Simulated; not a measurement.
All numbers below come from DFT PBE, scalar-relativistic, plane waves, PAW. Settings: cutoff 420 eV, Γ-centred meshes spaced at most about 0.3 Å⁻¹, and about 0.25 Å⁻¹ or finer for metals (2π included), Gaussian smearing. No spin polarisation.

Temperature and zero-point effects are left out.

Task: Order these relaxed structures of Sn2H by energy, lowest first, with the energy over the lowest of them.
1.

```
CELL_PARAMETERS angstrom
4.41359 0.00000 0.00000
0.00000 4.41359 0.00000
0.00000 0.00000 3.12301
ATOMIC_POSITIONS crystal
Sn 0.00000 0.50000 0.50000
Sn 0.50000 0.00000 0.50000
H 0.00000 0.00000 0.00000
```

2.

```
CELL_PARAMETERS angstrom
0.00000 3.13368 3.13368
3.13368 0.00000 3.13368
3.13368 3.13368 0.00000
ATOMIC_POSITIONS crystal
Sn 0.75000 0.75000 0.75000
Sn 0.25000 0.25000 0.25000
H 0.00000 0.00000 0.00000
```

3.

```
CELL_PARAMETERS angstrom
4.48925 0.00000 0.00000
2.02813 4.20062 0.00000
1.64376 0.41361 7.47385
ATOMIC_POSITIONS crystal
Sn 0.92948 0.20283 0.61278
Sn 0.60394 0.45709 0.14568
Sn 0.27097 0.27725 0.89481
Sn 0.84496 0.77750 0.37381
H 0.46551 0.84627 0.96595
H 0.38515 0.93905 0.50696
```

4.

```
CELL_PARAMETERS angstrom
3.50397 0.00000 0.00000
-1.75198 3.03453 0.00000
0.00000 0.00000 12.21853
ATOMIC_POSITIONS crystal
Sn 0.00000 0.00000 0.74660
Sn 0.00000 0.00000 0.25340
Sn 0.00000 0.00000 0.50000
Sn 0.00000 0.00000 0.00000
H 0.33333 0.66667 0.50000
H 0.66667 0.33333 0.50000
```

Result: 3 (0 meV/atom), 4 (178 meV/atom), 1 (238 meV/atom), 2 (253 meV/atom). Forms: cell 3 P1; cell 4 P6/mmm; cell 1 P4/mmm; cell 2 anti-fluorite type, Fm-3m. Counting H atoms around Sn (those within 1.25 times the shortest such distance or 1.15 times the sum of covalent radii; the shortest distance is added where it is long for a bond; a slash parts the counts of unlike sites): cell 3 has Sn 1; cell 4 has Sn 6/6 from 3.6 Å/12+12 from 6.4 Å; cell 1 has Sn 4 from 2.7 Å; cell 2 has Sn 4 from 2.7 Å. Origin: cell 1, cell 2 and cell 4, invented; cell 3, invented, then shaken at random and relaxed again. Shaken at random and relaxed again, cell 2 falls into cell 3, 253 meV/atom lower, so it is a saddle point or a shallow minimum. Even the lowest of the cells shown lies +0.24 eV/atom against the elements.

For metals, differences of a few meV/atom aren't resolved. With hydrogen, zero-point motion can shift such differences by 10 meV/atom or more. Cells without such a test can be saddle points. Some types were kept out of the candidates beforehand, so the set may lack a known form.
